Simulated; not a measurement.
An input:

```yaml
crystal:
  lattice:
    - [2.5517868831, 0.0, 0.0]
    - [-1.2758934415, 2.2099122658, 0.0]
    - [0.0, 0.0, 4.1670679801]
  atoms:
    - { symbol: Mn, position: [0.3333333333, 0.6666666667, 0.25], spin: 3.0 }
    - { symbol: Mn, position: [0.6666666667, 0.3333333333, 0.75], spin: 3.0 }
hamiltonian:
  xc: revpbe
  pseudopotentials:
    kind: paw
    paw:
      Mn: "pseudopotentials/Mn.paw"
basis:
  ecutwfc: 420
  fft_grid_basis: typed
kpoints:
  mp_grid: { grid: [14, 14, 8], shift: [0, 0, 0] }
magnetization:
  spin_polarized: true
scf:
  occupations: { method: fermi_dirac, width: 0.05 }
relax:
  max_steps: 60
  f_tol: 0.01
  cell: {}
```

Output

```
Engine: dft, x86_64-unknown-linux-gnu
Pseudopotentials: kind: paw
Pseudopotential: Mn, paw, valence charge 15, recommended cutoff 420 eV (normal) 
Functional definition: revPBE
  parameter kappa = 1.245
  parameter beta = 0.06672455060314922
  exchange = pbe_x(kappa = kappa, mu = beta*pi^2/3)
  correlation = pbe_c(beta = beta)
Crystal: 2 atoms, lattice volume = 23.499 Å³
Basis set: ecut = 420 eV, 463 PW (Γ), exchange–correlation on 36×36×60 points (8 copies of the dense FFT grid, shifted against one another)
Bands: 22, of which v1, the nominal top of the filled ones, is band 15 counted from 1 (14 counted from 0)
Symmetry: 24 space group operations
Space group: P63/mmc (ITA 194), of the structure as read, at distance tolerance 2.9e-5 Å
Magnetic group: BNS 194.263 (UNI 1493), of the structure as read, at distance tolerance 2.9e-5 Å
k-points: 120 of 1568
Non-local potential: Mn, projectors of the file, l = 0: 3, l = 1: 2, l = 2: 3, l = 3: 1
PAW form: soft (Blöchl's): semilocal exchange-correlation on the pseudo side does not see the compensation charge
PAW frozen core: Mn, regenerated for the run's functional, and the local potential with it (the file was generated under x = pbe(κ = 0.804, μ = 0.2195149727645171), c = pbe(β = 0.06672455060314922))
PAW one-centre angular grid: Mn, 590 points (default); XC on 64 Gauss nodes
Initial density: superposition of atomic densities (chi_scale 0.1, normalization cell)
Starting moments: Σ|m| = 6 μB on 2 of 2 sites
Initial wavefunctions: pseudopotential atomic-orbital guess
Functional: x = revpbe(κ = 1.245, μ = 0.2195149727645171), c = pbe(β = 0.06672455060314922)
SCF iter   1: F=—  HF=-7802.980511 eV  |F-HF|=—  |Δ(HF+E_count)|=         —  Δρ=1.06e-1 (↑1.06e-1 ↓3.59e-2)  dr2=2.54e0  dr2_m=5.84e-1  M=4.682 μB ∫|m|=4.705 μB  β_m=0.30  ethr=3.10e-3  ⟨swp⟩=3.3  Hψ=18586  notcnv=0
Mixer restart at iter 1: flushing history
SCF iter   2: F=—  HF=-7802.131136 eV  |F-HF|=—  |Δ(HF+E_count)|=   8.49e-1  Δρ=4.51e-2 (↑4.51e-2 ↓2.30e-2)  dr2=3.76e-1  dr2_m=1.77e-1  M=4.769 μB ∫|m|=4.794 μB  β_m=0.40  ethr=3.10e-3  ⟨swp⟩=2.8  Hψ=10032  notcnv=0  defer=241
SCF iter   3: F=—  HF=-7802.716741 eV  |F-HF|=—  |Δ(HF+E_count)|=   5.86e-1  Δρ=2.29e-2 (↑1.65e-2 ↓2.29e-2)  dr2=1.35e-2  dr2_m=7.59e-2  M=4.612 μB ∫|m|=4.647 μB  β_m=0.70  ethr=1.25e-3  ⟨swp⟩=2.2  Hψ=7517  notcnv=0  defer=243
SCF iter   4: F=—  HF=-7806.154002 eV  |F-HF|=—  |Δ(HF+E_count)|=         —  Δρ=2.56e-1 (↑2.56e-1 ↓2.12e-1)  dr2=3.65e-1  dr2_m=1.18e1  M=0.443 μB ∫|m|=0.534 μB  β_m=1.00  ethr=4.50e-5  ⟨swp⟩=2.8  Hψ=11228  notcnv=0  defer=242
Mixer restart at iter 4: flushing history
...
SCF iter   9: F=-7804.128622 eV  HF=-7804.128622 eV  |F-HF|=0.00e0  |Δ(HF+E_count)|=  6.37e-12  Δρ=5.15e-8 (↑5.15e-8 ↓5.11e-8)  dr2=1.69e-12  dr2_m=1.19e-17  M=-0.000 μB ∫|m|=0.000 μB  ethr=1.00e-12  ⟨swp⟩=3.7  Hψ=19459  notcnv=0
the starting moments were not kept: the SCF closed with an absolute magnetisation of 6.9e-9 μB, where they sum to 6 μB in size (2 sites). That is at most 0.1 of that sum. Measured as dr2_m measures the in/out step, that magnetisation stands 3.4e-17 eV from none, at or under the dr2_threshold of 2.0e-11 eV: it is no larger than a step whose dr2_m would equal this threshold.
SCF 5 converged in 9 iterations: F = -7804.128622 eV  dr2 = 1.69e-12
relax step   5: F+E_penalty+E_count = -7804.12862160 eV  Δ(F+E_penalty+E_count) = +8.059e-4 eV  max|allowed force component| = 4.626e-18 eV/Å  Δτ_max = 0.0000 Å  P = +0.022 GPa  Ω = 21.724 Å³  stress off target by 3.69e-2 GPa  SCF on the basis re-selected at this cell (its energy is not comparable with the rows above)  (9 SCF iters)
basis re-selected at this cell: Δ(F+E_penalty+E_count) = +8.059e-4 eV, ΔP = +0.040 GPa vs the last step (what re-selecting the basis moved, of the pressure what is left beyond the Pulay correction that the steps carried, after the strain that the cell walked since its last selection, with what the two solves' SCF thresholds leave and, on support functions, any second-order correction that the steps lacked; it is no measure of the basis error at this ecutwfc). The dense FFT grid was sized anew with the basis: this SCF ran on 18×18×27 points, the steps before it on 18×18×30, so part of this shift can come from that change (see relax.cell in the input reference). This SCF's stress stands 3.69e-2 GPa from its target on what of the cell is left free (relax.cell.stress_tol is 5.00e-2 GPa) and its largest allowed force component is 4.63e-18 eV/Å (relax.f_tol is 1.00e-2 eV/Å): within both
SCF converged after 9 iterations
Magnetization: -0.0000 μB (15.0000 up, 15.0000 down)
Absolute magnetization: 0.0000 μB (∫|ρ↑−ρ↓|, with the PAW one-centre terms)
Spin contamination: 0.0000 ħ² per cell (⟨S²⟩ above its minimum at these occupations)
Per-site moments (μB) at R_I (Å): [(-3.3139857283314624e-9, 1.022539580510101), (-3.3139856403768553e-9, 1.022539580510101)]
Free energy (F): -7804.128622 eV
Harris-Foulkes:  -7804.128622 eV  (|F-HF|=0.00e0)
Internal energy: -7804.106501 eV  (E = F + TS)
E sigma→0 (E₀):  -7804.117561 eV
Entropy (-TS):   -0.022121 eV (-11.060 meV/atom)
Fermi energy:    20.021097 eV
--- Per-component energies (eV) ---
  E_band       = -320.351909
  E_kinetic    = 616.297048
  E_local      = -3145.002914  (includes V_loc(G=0)·N_el)
  E_nonlocal   = 471.332311
  E_hartree    = 1309.138617
  E_xc         = -231.537082
  E_vxc        = -296.481639  (∫ρ·V_xc dr)
  E_paw        = -2599.045520  (= ΣΔE_a)
  E_vpaw       = -584.773838  (= ΣTr[D̂ρ^β])
  E_aug_tail   = -0.000017  (compensation charges beyond the density's cutoff)
  E_ewald      = -4225.217880
  E_core_change = -0.071063  (= ΣΔE_core)
  E_smearing   = -0.022121  (= −TS)
  E_closure    = 0.000000  (closes the sum)
  Σ components = -7804.128622   (vs F -7804.128622, Δ=0.00e0)
--- Forces (eV/Å), atoms counted from 1 ---
  atom   1  Mn     0.00000000    -0.00000000    -0.00000000
  atom   2  Mn    -0.00000000     0.00000000     0.00000000
  max |Σ_I F_I| component: 2.31e-18 eV/Å
--- Stress (GPa, compression-positive) ---
        0.036874      -0.000000      -0.000000
       -0.000000       0.036874       0.000000
       -0.000000       0.000000      -0.007410
  P = ⅓ Tr σ = 0.0221 GPa (0.221 kbar)
--- Relaxed structure (4 steps of the walk, 4 accepted, 1 SCFs on fresh bases) ---
  F+E_penalty+E_count = -7804.12862160 eV   max|allowed force component| = 4.626e-18 eV/Å   (the final SCF, on the basis selected at the relaxed cell)
  cell:  # Å, volume = 21.7238 Å³
    - [2.4928567736551686, -2.8200891256330193e-11, -5.719353745767618e-35]
    - [-1.2464283868031616, 2.1588772939955905, 7.812782509836183e-35]
    - [-9.339704666745693e-35, 9.339704666745688e-35, 4.03654311787491]
  atoms:
    - { symbol: Mn, position: [0.33333333333333326, 0.6666666666666664, 0.24999999999999997] }
    - { symbol: Mn, position: [0.6666666666666665, 0.33333333333333326, 0.7499999999999998] }
```

Command:

```sh
dft run input.yaml --threads 2 --pin off --max-ram 5120MiB --backend cpu --events-out ev --progress --plain --runs-dir out
```

On 2 threads of Intel(R) Xeon(R) Platinum 8259CL CPU @ 2.50GHz (Skylake/Cascade Lake) (shared host) this took about 37 s of wall time and 66 s of CPU time.
